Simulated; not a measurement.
Computed with DFT PBE, scalar-relativistic, plane waves, PAW. The screen uses 420 eV, coarse Γ-centred meshes (up to 0.6 Å⁻¹ on the start cell), Gaussian smearing of 0.15 eV, tolerances of 0.08 eV/Å and 0.8 GPa and 16 steps at most, with the symmetry of each start kept. No spin polarisation. Energies are free energies per atom, good to about 0.1 eV/atom between metallic cells, end volumes are rough, and groups of ends are read at 0.1 Å.

Two unrelaxed guesses for Sc₃B₂N:

Cell 1.

Space group Cmmm (No. 65). a = 3.220 Å, b = 14.900 Å, c = 3.220 Å, α = 90.00°, β = 90.00°, γ = 90.00°
```tsv
atom	site	symmetry	x	y	z
Sc	4j	m2m	0.5000	0.8490	0.5000
Sc	2a	mmm	0.0000	0.0000	0.0000
B	4i	m2m	0.0000	0.7810	0.0000
N	2c	mmm	0.5000	0.0000	0.5000
```

Cell 2.

Space group Imm2 (No. 44). a = 4.645 Å, b = 5.142 Å, c = 6.849 Å, α = 90.00°, β = 90.00°, γ = 90.00°
```
atom  site  symmetry       x       y       z
  Sc    4c       .m. 0.7494  0.0000  0.6157
  Sc    2b       mm2  0.5000  0.0000  0.2794
   B    4d       m.. 0.0000  0.2468  0.3682
   N    2a       mm2  0.0000  0.0000  0.0027
```

Question: Compare their energies before and after the relaxation.

Answer: As given, cell 1 is lower by 2.14 eV/atom. Relaxed, cell 1 is lower by 0.97 eV/atom, so the order holds. Cell 1 goes from Cmmm at 12.9 Å³/atom to Cmmm at 12.8 Å³/atom and gains 0.05 eV/atom. Cell 2 goes from Imm2 at 13.6 Å³/atom to Imm2 at 15.4 Å³/atom and gains 1.23 eV/atom. The closest pair in cell 1 goes from B–B at 1.86 Å to B–B at 1.80 Å. The closest pair in cell 2 goes from Sc–Sc at 2.32 Å to B–B at 1.61 Å. At the end: counting B or N atoms around Sc (for each partner element, those within 1.25 times its shortest distance or 1.15 times the sum of covalent radii, where it is the nearest in units of that sum or under 1.3; a plus sign parts groups by distance over the sum of covalent radii; a slash parts the counts of unlike sites), cell 1 has Sc 4+2/7 and cell 2 has Sc 1+4/2+2+2. Cell 1 holds B–B chains (shortest 1.80 Å); cell 2 holds B–B pairs (shortest 1.61 Å).

Timing: of two of the runs behind this (PBE cell relaxation; inputs of 6 atoms), the shorter took 22 s of wall time and the longer 88 s, on one thread of Intel Xeon Platinum 8259CL (Skylake/Cascade Lake). Launch command: `dft run input.yaml --threads 1 --pin off --max-ram 2560MiB --backend cpu --events-out ev --progress --plain --runs-dir out`. The hosts were shared, and the program was a development build.
